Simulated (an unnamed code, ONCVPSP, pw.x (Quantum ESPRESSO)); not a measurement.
# Equation-of-state test of one ONCV potential (magnesium (Mg))

```json
{
  "Element": "Mg (Z = 12)",
  "Generator": "ONCVPSP 4.0.1.1 (patched build)",
  "Type": "optimised norm-conserving Vanderbilt (ONCV)",
  "Functional": "PBE",
  "Relativity": "scalar-relativistic",
  "Frozen core": "[Ne]",
  "Valence charge": "2",
  "Reference configuration": "3s2",
  "Partial waves": "3s: rc 2.20 bohr, ncon 4, nbas 9, qcut 3.8 1/bohr, 2 projectors, debl 3 Ha; p scattering state at 0.23 Ha: rc 2.05 bohr, ncon 4, nbas 8, qcut 4.9 1/bohr, 2 projectors, debl 3.3 Ha; d scattering state at 0.38 Ha: rc 1.85 bohr, ncon 4, nbas 9, qcut 5.1 1/bohr, 1 projector",
  "Local potential": "polynomial inside 1.20 bohr (lpopt 1, dvloc0 0 Ha)",
  "Core correction": "Teter function, fcfact 5.75, rcfact 1.05"
}
```

Atomic tests: cutoffs needed: 4.0 Ha and 5.5 Ha (the cutoffs (Ha) at which the residual kinetic energy of the hardest occupied pseudo-wave falls to 1 and 0.1 mHa per electron) The cutoffs count occupied waves only; projector 2 of the p channel, the hardest unoccupied one, needs 56 Ha at the loose tolerance.; ghost test: no bound ghost flagged; GHOST(+) flagged for s at 112.1 eV; largest excitation error: +115 meV (all-electron minus pseudo) for 3s0 3p1, out of 4 test configurations.

Crystal test: bcc Mg in pw.x 7.5, no spin, 13³ k-points, Fermi–Dirac smearing 0.01 Ry, cutoffs 50/200 Ry. The reference is all-electron LAPW (unnamed code) with the same functional, mesh and smearing; V0 and B0 come from Birch–Murnaghan fits to the pressures at five volumes. Errors are pseudo minus all-electron; Δ is the rms difference of the E(V) curves that follow from these fits, minima aligned, over ±6 % about the mean V0. Mesh and smearing are coarse, so the numbers serve the comparison and aren't converged zero-temperature values; the lattice is a test structure that the element need not adopt.

```json
{"V (Å³/atom)": "21.727", "P all-electron (GPa)": "2.20", "P pseudo (GPa)": "2.50"}
{"V (Å³/atom)": "22.298", "P all-electron (GPa)": "1.13", "P pseudo (GPa)": "1.42"}
{"V (Å³/atom)": "22.870", "P all-electron (GPa)": "0.19", "P pseudo (GPa)": "0.47"}
{"V (Å³/atom)": "23.442", "P all-electron (GPa)": "-0.65", "P pseudo (GPa)": "-0.37"}
{"V (Å³/atom)": "24.014", "P all-electron (GPa)": "-1.38", "P pseudo (GPa)": "-1.11"}
```

All-electron: a0 = 3.583 Å (V0 = 22.99 Å³/atom), B0 = 34.7 GPa.

Pseudopotential: mean pressure error (GPa): +0.28; a0 (Å): 3.593; a0 error (%): +0.28; B0 error (%): -2.5; Δ (meV/atom): 1.4.

Problem. At the middle volume, how do free energy and pressure move when the wave cutoff is lowered (ecutrho kept at four times it)?

Solution.

| cutoff (Ry) | shift of F (meV/atom) | shift of P (GPa) |
| --- | --- | --- |
| 22 | +0.8 | -0.02 |
| 30 | +0.2 | +0.01 |
| 40 | +0.1 | +0.01 |

The run at the middle volume (84 k-points, 6 iterations) took about 7.1 s on one core of a shared host (Neoverse-V2, 192 threads, 742 GiB, load 96).
